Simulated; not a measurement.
**Z2 indices of Ca₃SbN — the program, plane waves and PAW**

Space group Pm-3m (No. 221), 5 atoms in the cell of the first input below: a = 4.854 Å, b = 4.854 Å, c = 4.854 Å, α = 90.00°, β = 90.00°, γ = 90.00°.

The volume is a measured one, shape and positions are a prototype's, taken without relaxation (pressure 0.5 GPa with this functional, without spin–orbit coupling). Functional: PBE.

Input:

```yaml
crystal:
  lattice:
    - [4.8540972215, 0.0, 0.0]
    - [0.0, 4.8540972215, 0.0]
    - [0.0, 0.0, 4.8540972215]
  atoms:
    - { symbol: Ca, position: [0.0, 0.5, 0.5] }
    - { symbol: Ca, position: [0.5, 0.0, 0.5] }
    - { symbol: Ca, position: [0.5, 0.5, 0.0] }
    - { symbol: Sb, position: [0.0, 0.0, 0.0] }
    - { symbol: "N", position: [0.5, 0.5, 0.5] }
basis:
  ecutwfc: 420
  ecutrho_ratio: 4
kpoints:
  mp_grid: { grid: [4, 4, 4] }
hamiltonian:
  xc: pbe
scf:
  occupations: { method: gaussian, width: 0.05 }
output:
  forces: true
  stress: true
  eigenvalues: true
  populations: true
  topological_invariants: true
magnetization:
  noncollinear: true
  spin_orbit: true
```

```bash
dft run input.yaml --threads 8 --pin off --max-ram 15360MiB --backend cpu --events-out ev --progress --plain --runs-dir out
```

Time: 18 s on 8 threads of Arm Neoverse V1, with other jobs on the host, peak memory 1.2 GiB.

Without spin–orbit coupling the gap on a 6×6×6 mesh is 0.41 eV. With it, in a separate run (self-consistent on 6×6×6, bands on 8×8×8), a gap of 0.30 eV parts the filled from the empty bands (a gap on a mesh is an upper bound, as the edges may lie between its points, so gaps on unlike meshes don't measure the coupling's effect alone). The indices are those of the lowest 50 bands, and their direct separation from the next band is open.

Odd-parity bands among them at the eight time-reversal-invariant momenta (inversion centre at 0.000 0.000 0.000):

```csv
k,odd bands
0.0 0.0 0.0,30
0.0 0.0 0.5,18
0.0 0.5 0.0,18
0.0 0.5 0.5,22
0.5 0.0 0.0,18
0.5 0.0 0.5,22
0.5 0.5 0.0,22
0.5 0.5 0.5,26
```

Q: What are the Z2 indices by the rule of Fu and Kane?

A: Each Kramers pair counts once, so δ = (−1)^(odd bands / 2): −, −, −, −, −, −, −, −. The product of all eight gives ν0, the products over the planes k_i = 1/2 the weak indices: (0;000). The Wilson-loop planes give (0;000).

Q: The cell is scaled in volume by 0.96 and 1.05 with the atoms carried along. Do the indices change?

A: No.

```
volume ratio  pressure with spin–orbit coupling (GPa)  smallest direct separation sampled (eV)            at k  separation       Z2
        0.96                                      3.1                                    0.231  0.00 0.00 0.00        open  (0;000)
        1.00                                      0.5                                    0.301  0.00 0.00 0.00        open  (0;000)
        1.05                                     -2.1                                    0.375  0.00 0.00 0.00        open  (0;000)
```

Caveats: Kohn–Sham gaps are too small; Z2 indices don't see topology that rests on crystal symmetry, and an even number of inversions cancels.

Ca₃SbN comes out as a Z2-trivial insulator, with parities and Wilson loops in agreement. The negative sign at every invariant momentum does not signal band inversion. The odd-band counts are exactly those of filled atomic shells on the Ca, Sb and N sites, once the Bloch phases of the off-centre atoms are included. The occupied bands thus have the parities expected of an ionic closed-shell nitride-antimonide, with the Ca valence electrons transferred to the anion p shells.

The direct separation at Γ grows steadily with volume, from 0.231 to 0.375 eV. Compression probably strengthens the overlap between Ca-derived conduction orbitals and broadens their bands, lowering the edge at Γ towards the anion p states. It therefore moves the crystal towards a possible inversion, but the separation stays open at all three volumes and the indices do not change. This supports a trivial phase under the modest isotropic scaling sampled, but says nothing about uniaxial strain, which would lift the cubic degeneracies at Γ.
